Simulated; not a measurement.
Write the native input for the program that does the following.

```yaml
Task: relaxation of cell and atoms
Functional: PBEsol
Potentials_or_basis: built-in PAW
Cutoff: "420 eV (not typed: the program's choice for these potentials)"
k_mesh: 10 × 10 × 6
Occupations: fermi-dirac, width 0.05 eV
Spin: no spin polarisation
Target_pressure: 10 GPa
Target_pressure_GPa: 10
```

CuO:

```
Cu O
1.0
     3.17953    0.00000    0.00000
    -1.58977    2.75356    0.00000
     0.00000    0.00000    4.43149
Cu O
2 2
Cartesian
  0.0000 0.0000 0.0000
  0.0000 0.0000 2.2157
  0.0000 1.8357 1.1079
  1.5898 0.9179 3.3236
```

Measurements of this composition are mostly on another form, of space group No. 15.

One way to write it, as run:

input.yaml

```yaml
crystal:
  lattice:
    - [3.1795331, 0.0, 0.0]
    - [-1.58976655, 2.75355644, 0.0]
    - [0.0, 0.0, 4.43149073]
  atoms:
    - { symbol: Cu, position: [0.0, 0.0, 0.0] }
    - { symbol: Cu, position: [0.0, 0.0, 0.5] }
    - { symbol: O, position: [0.3333333333, 0.6666666667, 0.25] }
    - { symbol: O, position: [0.6666666667, 0.3333333333, 0.75] }
hamiltonian:
  xc: pbesol
  pseudopotentials: { kind: paw }
kpoints:
  mp_grid: { grid: [10, 10, 6] }
scf:
  occupations: { method: fermi_dirac, width: 0.05 }
output:
  forces: true
  stress: true
  eigenvalues: true
  write_density: true
  write_potential: true
  elf: true
  volumetric_format: npy
relax:
  f_tol: 0.01
  max_steps: 40
  cell: { stress_tol: 0.05, p_target: 10.0 }
```

Potentials or basis: built-in PAW.

The run is started by

```console
$ dft run input.yaml --threads 2 --pin off --max-ram 5632MiB --backend cpu --events-out ev --progress --plain --runs-dir out
```

Results of the run:

* Relaxed volume: 8.81 Å³/atom
* Relaxed cell: a = 2.858 Å, b = 2.858 Å, c = 4.984 Å, α = 90.00°, β = 90.00°, γ = 120.00°
* Space group after relaxing (to 0.05 Å): P6_3/mmc (No. 194)
* Energy change on relaxing (the enthalpy is what falls): -168.8 meV/atom
* Ionic steps: 12
* Pressure after relaxing: 10.0 GPa
* Band gap on the k mesh: none (metal or under the smearing width)

Caveat: the plane-wave basis is chosen anew once the cell has moved, so the energies of steps on either side of that aren't comparable; the pressure holds a Pulay correction of +0.9 GPa for the finite cutoff; the run has no spin polarisation; semilocal functionals often make such compounds metallic where correlation or magnetic order opens a gap, which also shifts bond lengths; the PAW data sets come from PBE, with cores solved anew for the run's functional, which leaves a small shift of forces and pressure.

Run time: 24 s on 2 threads of Arm Neoverse V1, with other jobs on the host, peak memory 0.37 GiB.
